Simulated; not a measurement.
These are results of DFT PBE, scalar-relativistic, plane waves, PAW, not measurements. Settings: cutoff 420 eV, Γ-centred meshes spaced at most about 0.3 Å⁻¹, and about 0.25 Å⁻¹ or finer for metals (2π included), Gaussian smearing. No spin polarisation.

All energies are static (0 K, no zero-point motion).

Question: Order these relaxed structures of HfO₃ by energy, lowest first, with the energy over the lowest of them.
A.

```
CELL_PARAMETERS angstrom
4.48459 0.00000 0.00000
-2.24229 3.88377 0.00000
0.00000 0.00000 6.02132
ATOMIC_POSITIONS crystal
Hf 0.00000 0.00000 0.00000
Hf 0.00000 0.00000 0.50000
O 0.32937 0.00000 0.25000
O 0.32937 0.32937 0.75000
O 0.00000 0.32937 0.25000
O 0.67063 0.00000 0.75000
O 0.67063 0.67063 0.25000
O 0.00000 0.67063 0.75000
```

B.

```
CELL_PARAMETERS angstrom
3.07031 -3.14481 0.00000
3.07031 3.14481 0.00000
0.00000 0.00000 3.93431
ATOMIC_POSITIONS crystal
Hf 0.72541 0.27459 0.25000
Hf 0.27459 0.72541 0.75000
O 0.11113 0.88887 0.25000
O 0.88887 0.11113 0.75000
O 0.18480 0.42423 0.25000
O 0.81520 0.57577 0.75000
O 0.42423 0.18480 0.75000
O 0.57577 0.81520 0.25000
```

Answer: B (0 meV/atom), A (251 meV/atom). Forms: B Cmcm; A P6_3/mcm. Counting O atoms around Hf (those within 1.25 times the shortest such distance or 1.15 times the sum of covalent radii, 1.27 where that leaves under three): B has Hf 11; A has Hf 6. Both come from invented guesses. The lowest form computed isn't among them: it has space group P2_1/m (No. 11), 12.9 Å³/atom and lies 0.58 eV/atom below the best shown.

Weakly bound directions are ill-defined at this level, which has no dispersion term (P6_3/mcm), and this can change margins and order among such cells. Spin–orbit coupling, which can matter for Hf, is left out. Cells relaxed within their symmetry can be saddle points. Some candidate types were left out of the draw beforehand, so a known form may be missing.
